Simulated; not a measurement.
Structures of LiAgN₂: which is lowest?

Plane-wave DFT with scalar-relativistic PAW potentials, cutoff 420 eV, Γ-centred meshes chosen by cell and gap, Gaussian smearing with energies taken to zero width. Every cell was relaxed (cell and atoms) in a run of its own, within the symmetry of its start. Functional: PBE.

Relaxed structures (starts from databases or built by putting these elements on another compound's sites):
A. P6_3/mmc, 8 atoms in the computed cell, a = 2.723 Å, c = 13.960 Å; sites (symmetry × multiplicity) Li -6m2 × 2, Ag -3m. × 2, N 3m. × 4; start: built
B. R-3m, 4 atoms in the computed cell, a = 3.142 Å, c = 14.964 Å; sites (symmetry × multiplicity) Li -3m × 3, Ag -3m × 3, N 3m × 6; start: built

**Question.** Rank them by energy. Could pressure change the order?

**Answer.**
| structure | group | E − E(lowest) (meV/atom) | V (Å³/atom) | gap on mesh (eV) |
| --- | --- | --- | --- | --- |
| B | R-3m | 0.0 | 10.66 | 0.22 |
| A | P6_3/mmc | 456 | 11.20 | 0.00 |

B is lowest, 456 meV/atom under A. The lowest is also the densest of these, so pressure wouldn't bring one of the others in at first order. Other structures may lie lower than all of these, and vibrations aren't counted.

Time and hardware: of two timed runs behind this (PBE cell relaxation; inputs of 4 to 8 atoms), the shorter needed 28 s of wall time and the longer 3 min, on one thread of Arm Neoverse V1. Launch command: `dft run input.yaml --threads 1 --pin off --max-ram 2560MiB --backend cpu --events-out ev --progress --plain --runs-dir out`. The hosts were shared, and the program was a development build.
